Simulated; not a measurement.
## Which arrangement of a defect in 4H-SiC is lowest?

Calculated with an electronic-structure code (density functional theory, PAW, plane waves); no spin–orbit coupling unless a column names it. Supercell Si96C95, charge 0, a = 12.312 Å, b = 15.994 Å, c = 10.076 Å, α = 90.00°, β = 90.00°, γ = 90.00°, the single k point (¼, ¼, ¼) without its symmetry partners. All starts hold the same atoms, so total energies compare directly. Each was relaxed with PBEsol in a fixed cell; other functionals are single points on PBEsol atoms.

Starts (places in fractions of the cell):
- start 1: a C vacancy at (0.500, 0.444, 0.438) (h site)
- start 2: a C vacancy at (0.375, 0.500, 0.687) (k site)

Problem. Which start is likely to end lowest, and by about how much?

Solution. PBEsol: start 2, by 0.07 eV over the next; r²SCAN: start 2, by 0.09 eV over the next; HSE06: start 2, by 0.08 eV over the next.

```tsv
start	PBEsol energy above the lowest (eV)	r²SCAN energy above the lowest (eV)	HSE06 energy above the lowest (eV)	moment (μB; PBEsol, HSE06)	nearest atoms at the end (Å)
start 1	0.07	0.09	0.08	0 (no spin)	Si 1.80, Si 1.82, Si 1.84, Si 1.86
start 2	0.00	0.00	0.00	0 (no spin)	Si 1.81, Si 1.83, Si 1.85, Si 1.85
```

The functionals agree on the lowest. By HSE06 the Boltzmann weight of the second against the lowest is about 0.4 at 1000 K, before site counts and vibrations. Two or more spare electrons ran without spin, so states with unpaired spins weren't tried; where they sit decides much of these differences.

Nearest atoms count from the first placed atom, else from the first vacant site. Each end is a point of small forces, not tested as a minimum, and a lower structure may exist that no start reached.

Wall time of the runs with 191 atoms in the input: r2SCAN single point (2 runs), 9.9 to 12 s each; PBEsol relaxation (2 runs), 21 s each; HSE06 single point (2 runs), 82 s to 1.9 min each. They ran on one NVIDIA GB300 GPU, with 8 to 32 threads of Arm Neoverse V2. Launch command of the longest: `dft run in.yaml --threads 8 --pin off --max-ram 118750MiB --runs-dir r --events-out ev --progress --plain --backend cuda --devices 0,`. This isn't a like-for-like benchmark. The hosts were shared with other jobs. The program was a development build.
